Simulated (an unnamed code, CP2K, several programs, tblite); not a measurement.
Energy against volume for LiH, CsCl type, at fixed shape and fractional coordinates, computed by several methods (PBE and r2SCAN, where shown, with plane waves in the unnamed code); the cell shown is that of r2SCAN. It is cubic, Pm-3m (No. 221); conventional cell a = 2.502 Å, 7.83 Å³ an atom. Li is surrounded by 8 H at 2.17 Å; H is surrounded by 8 Li at 2.17 Å. The structure was generated, not taken from experiment, and needn't be the ground state; spin polarisation is off. Energies count from each curve's lowest point; fits are third-order Birch-Murnaghan.

```cif
data_structure
_symmetry_space_group_name_H-M 'Pm-3m'
_symmetry_Int_Tables_number 221
_cell_length_a 2.5017
_cell_length_b 2.5017
_cell_length_c 2.5017
_cell_angle_alpha 90.000
_cell_angle_beta 90.000
_cell_angle_gamma 90.000
_cell_volume 15.66
loop_
_atom_site_label
_atom_site_type_symbol
_atom_site_symmetry_multiplicity
_atom_site_Wyckoff_symbol
_atom_site_fract_x
_atom_site_fract_y
_atom_site_fract_z
_atom_site_occupancy
Li1 Li 1 a 0.00000 0.00000 0.00000 1
H1 H 1 b 0.50000 0.50000 0.50000 1
```

Task: PBE/DZVP (CP2K), on the shape of the cell shown, gives
```csv
V (Å³/atom),E (meV/atom)
6.889,10.55
7.358,1.12
7.828,0.00
8.298,5.33
8.767,15.71
```
This method gives a far smaller gap than DFT in a full basis, or none.
What equilibrium volume and bulk modulus follow?

Result: V₀ = 7.66 Å³ an atom and B₀ = 39 GPa.

Task: PBE, on the shape of its own relaxed cell, gives
```csv
V (Å³/atom),E (meV/atom)
7.397,3.66
7.633,0.93
7.869,0.00
8.105,0.65
8.341,2.68
```
What equilibrium volume and bulk modulus follow?

Result: V₀ = 7.88 Å³ an atom and B₀ = 35 GPa.

PBE/SZV (CP2K), on the shape of the cell shown:
```
V (Å³/atom)  E (meV/atom)
      6.889         26.97
      7.358          8.01
      7.828          0.00
      8.298          0.08
      8.767          6.37
```
This method gives a far smaller gap than DFT in a full basis, or none.
V₀ = 8.05 Å³ an atom and B₀ = 41 GPa.

Task: r2SCAN, on the shape of its own relaxed cell, gives
```
V (Å³/atom)  E (meV/atom)
      7.358          3.48
      7.593          0.86
      7.828          0.00
      8.063          0.73
      8.298          2.82
```
What equilibrium volume and bulk modulus follow?

Result: V₀ = 7.83 Å³ an atom and B₀ = 36 GPa.

GFN1-xTB (tblite), on the shape of the cell shown, as a cluster of 128 atoms at the zone centre:

| V (Å³/atom) | E (meV/atom) |
| --- | --- |
| 6.889 | 177.00 |
| 7.358 | 118.83 |
| 7.828 | 71.88 |
| 8.298 | 32.91 |
| 8.767 | 0.00 |

The lowest point is an end point, so the minimum isn't bracketed.

Wall time of the runs, where recorded: PBE single point in the unnamed code (5 runs, 2 atoms), 0.31 to 0.32 s each on 2 threads; r2SCAN single point in the unnamed code (5 runs, 2 atoms), 0.55 to 0.58 s each on 2 threads. They ran on Arm Neoverse V1. Each time covers all that its run computed. The hosts were shared, so the times are rough. The unnamed code was a development build.
